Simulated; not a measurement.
## A sheet of W₂NCl₂ under strain

A free-standing layer, 5 atoms in a cell of 3.111 × 3.111 Å at 120° (terminated MXene, hcp type), 6.06 Å between its outer nuclei, built from a prototype, its stability not tested in these runs. The program: PBE+D3(BJ), PAW, 420 eV, 15×15×1 mesh. It is strained by x per cent equally along both axes, atoms relaxed; y is the tensile stress along x per length. The small cell can't ripple, as a free sheet would under compression.

| x (%) | y (N/m) | vacuum level over E_F (eV) |
| --- | --- | --- |
| -4.0 | -13.37 | 3.86 |
| -2.0 | -6.55 | 4.04 |
| 0.0 | 0.01 | 4.22 |
| 2.0 | 5.28 | 4.41 |
| 4.0 | 7.05 | 4.75 |
| 7.0 | ? | ? |

Q: Fit y = c1 x + c2 x² to the other rows, give the stiffness, and predict the missing row.

A: Least squares on the rows shown. y = 2.634 x − 0.1952 x². The stiffness C11 + C12 is 100 c1 = 263 N/m. The two rows next to zero alone give 296 N/m, the better figure for small strains. With a term in x³ added, the coefficient of x becomes 3.093, 17 % more, which shows how far this figure hangs on the form. At x = 7.0 the fit asked for gives 8.87 N/m. The run gave 1.21 N/m, so the fit is 7.66 N/m too high, 38 % of the span of the series, against an rms of 0.47 N/m on the fitted rows. The row lies outside the fitted range. With a term in x³ added, a fit to the same known rows predicts 0.51 N/m, so most of the miss is curvature that the known rows already hold.

In the withheld run the vacuum level lies 4.95 eV over E_F. Spin polarisation was left out, and a magnetic state may lie lower. Spin–orbit coupling is left out, which can shift energies with elements as heavy as these.

Wall-clock times with 5 atoms in the input, where recorded: PBE+D3(BJ) cell relaxation, 41 s; PBE+D3(BJ) relaxation (5 runs), 62 s to 1.8 min each. They ran on one thread (processor not recorded). This isn't a like-for-like benchmark. The program was a development build.
